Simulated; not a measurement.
All numbers below come from DFT PBE, scalar-relativistic, plane waves, PAW. Settings: cutoff 420 eV, Γ-centred meshes spaced at most about 0.3 Å⁻¹, and about 0.25 Å⁻¹ or finer for metals (2π included), Gaussian smearing. No spin polarisation.

Temperature and zero-point effects are left out.

Two relaxed structures of Bi2Pb3:

A.

```xyz
5
Lattice="4.6263 0.0000 0.0000 0.0085 5.0640 0.0000 1.5299 0.6538 7.6477" Properties=species:S:1:pos:R:3 pbc="T T T"
Bi    4.6387    4.7345    2.4562
Bi    1.5260    0.9834    5.1914
Pb    3.8627    3.2757    5.3911
Pb    2.3020    2.4421    2.2566
Pb    2.3132    0.0000    0.0000
```

B.

```xyz
5
Lattice="4.7085 0.0000 0.0000 0.0000 4.8048 0.0000 0.0000 0.0000 8.0271" Properties=species:S:1:pos:R:3 pbc="T T T"
Bi    0.0000    0.0000    5.5854
Bi    0.0000    0.0000    2.4417
Pb    2.3542    2.4024    2.3700
Pb    2.3542    2.4024    5.6572
Pb    2.3542    0.0000    0.0000
```

Task: Which would you expect to be lower, and how large is the difference?

Result: A is lower, by 35 meV/atom. A has space group P-1 (No. 2), 35.8 Å³/atom and no gap on its mesh; B has space group Pmmm (No. 47), 36.3 Å³/atom and no gap. Counting all near atoms (those within 1.25 times the shortest distance at each site; a slash parts the counts of unlike sites), A has Bi 8, Pb 8 and B has Bi 7, Pb 7/8. Even the lower one lies +0.07 eV/atom against the reference forms of the elements (uncorrected), so neither is stable at this level. In A, around Bi lie 5 Pb at 3.25–3.39 Å, 1 Bi at 3.39 Å and 2 Pb at 3.61–3.63 Å; Pb on a site of symmetry 1 has 3 Bi at 3.25–3.37 Å, 3 Pb at 3.33–3.60 Å and 2 Bi at 3.61–3.63 Å; Pb on a site of symmetry -1 has 4 Pb at 3.33–3.46 Å and 4 Bi at 3.39 Å. In B, Bi is surrounded by 1 Bi at 3.14 Å and 6 Pb at 3.36–3.39 Å; Pb on a site of symmetry mm2 has 3 Pb at 3.29–3.37 Å and 4 Bi at 3.36 Å; Pb on a site of symmetry mmm has 4 Pb at 3.37 Å and 4 Bi at 3.39 Å. Origin: A, invented, then shaken at random and relaxed again; B, invented.

These runs have no spin–orbit coupling, which can matter for Bi and Pb. Cells relaxed within their symmetry can be saddle points.
